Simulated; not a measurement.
All numbers below come from an electronic-structure code, DFT PBE, scalar-relativistic, plane waves, PAW. Settings: cutoff 420 eV, Γ-centred meshes spaced at most about 0.3 Å⁻¹ (2π included), Gaussian smearing. No spin polarisation.

All energies are static (0 K, no zero-point motion).

Compare these two cells of HfH3F, each relaxed at this level.

1.

```yaml
crystal:
  lattice:
    - [4.84148, -1.57072, 0.00000]
    - [4.84148, 1.57072, 0.00000]
    - [-2.76208, 0.00000, 6.41662]
  atoms:
    - { symbol: Hf, position: [0.10251, 0.10251, 0.05397] }
    - { symbol: Hf, position: [0.90161, 0.90161, 0.44554] }
    - { symbol: H, position: [0.99186, 0.99186, 0.23461] }
    - { symbol: H, position: [0.96476, 0.96476, 0.75329] }
    - { symbol: H, position: [0.67701, 0.67701, 0.26866] }
    - { symbol: H, position: [0.30686, 0.30686, 0.52321] }
    - { symbol: H, position: [0.32559, 0.32559, 0.23836] }
    - { symbol: H, position: [0.47320, 0.47320, 0.00349] }
    - { symbol: F, position: [0.55999, 0.55999, 0.53870] }
    - { symbol: F, position: [0.69732, 0.69732, 0.93639] }
```

2.

```yaml
crystal:
  lattice:
    - [-1.63514, 2.57194, 2.42765]
    - [1.63514, -2.57194, 2.42765]
    - [1.63514, 2.57194, -2.42765]
  atoms:
    - { symbol: Hf, position: [0.39955, 0.89955, 0.50000] }
    - { symbol: H, position: [0.75844, 0.57946, 0.17899] }
    - { symbol: H, position: [0.76977, 0.26977, 0.50000] }
    - { symbol: H, position: [0.40047, 0.57946, 0.82101] }
    - { symbol: F, position: [0.10872, 0.10872, 0.00000] }
```

Question: Which form is favoured at zero pressure, and by what margin per atom?

Answer: Cell 1 is lower, by 251 meV/atom. Cell 1 has space group Cm (No. 8), 9.8 Å³/atom and a gap of 3.22 eV on its mesh; cell 2 has space group Imm2 (No. 44), 8.2 Å³/atom and a gap of 2.16 eV. Counting F or H atoms around Hf (for each partner element, those within 1.25 times its shortest distance or 1.15 times the sum of covalent radii, where it is the nearest in units of that sum or under 1.3), cell 1 and cell 2 both have Hf 9. The lower one is the more open, so pressure narrows the difference. Origin: cell 1, invented, then shaken at random and relaxed again; cell 2, invented.

Spin–orbit coupling, which can matter for Hf, is left out. Kohn–Sham gaps at this level usually fall short of measured ones. With hydrogen, zero-point motion can shift such differences by 10 meV/atom or more. Cells relaxed within their symmetry can be saddle points.
